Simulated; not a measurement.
The calculation used DFT PBE, scalar-relativistic, plane waves, PAW. All cells share a 420 eV cutoff and Γ-centred k meshes spaced at most about 0.3 Å⁻¹ (about 0.25 or finer for metals, 2π included). No spin polarisation.

Each guess is relaxed in cell and atoms at zero pressure, on a coarse mesh first where it starts far from rest and then on a converged one. The steps can't lower the symmetry of the start, but it can rise. Energies are static (0 K, no zero-point motion).

Two unrelaxed guesses for Sn3Te2O:

A.

```
CELL_PARAMETERS angstrom
4.57297 0.00000 0.00000
-2.28649 3.96031 0.00000
0.00000 0.00000 10.77687
ATOMIC_POSITIONS crystal
Sn 0.50000 0.00000 0.50000
Sn 0.00000 0.50000 0.50000
Sn 0.50000 0.50000 0.50000
Te 0.33333 0.66667 0.00000
Te 0.66667 0.33333 0.00000
O 0.00000 0.00000 0.50000
```

B.

```
CELL_PARAMETERS angstrom
6.74036 0.00000 0.00000
-3.37018 5.83732 0.00000
0.00000 0.00000 3.88229
ATOMIC_POSITIONS crystal
Sn 0.50000 0.00000 0.50000
Sn 0.50000 0.50000 0.50000
Sn 0.00000 0.50000 0.50000
Te 0.33333 0.66667 0.00000
Te 0.66667 0.33333 0.00000
O 0.00000 0.00000 0.00000
```

Task: Which guess leads to the lower structure, and by how much?

Result: A ends lower, by 0.32 eV/atom. A: P6/mmm at 32.5 Å³/atom → P6/mmm at 29.9 Å³/atom; B: P6/mmm at 25.5 Å³/atom → P6/mmm at 32.3 Å³/atom. The shortest distance is 2.96 Å (Sn–O and Sn–Sn) in the end of A and 3.13 Å (Sn–Te) in the end of B. End of A. Conventional cell: a = 5.913 Å, c = 5.928 Å. Around Sn lie 4 Sn at 2.96 Å, 2 O at 2.96 Å and 4 Te at 3.42 Å; around Te lie 3 Te at 3.41 Å and 6 Sn at 3.42 Å; O has 6 Sn at 2.96 Å (long against the sum of covalent radii). End of B. Conventional cell: a = 6.765 Å, c = 4.885 Å. Around Sn lie 4 Te at 3.13 Å, 4 Sn at 3.38 Å and 4 O at 4.17 Å; around Te lie 6 Sn at 3.13 Å, 3 O at 3.91 Å and 3 Te at 3.91 Å; around O lie 6 Te at 3.91 Å and 12 Sn at 4.17 Å (long against the sum of covalent radii).

Ends held by symmetry can be saddle points. Neither end is the lowest form computed: that has space group P4/nmm (No. 129) and lies 0.74 eV/atom below the better end. Even the lowest of the cells shown lies +0.26 eV/atom against the elements. These runs have no spin–orbit coupling, which can matter for Te. O stands nearly free of neighbours here, and without spin polarisation the energy of such atoms comes out too high. Some structure types and database cells were kept out of the candidates from the start, so a known form may be missing.
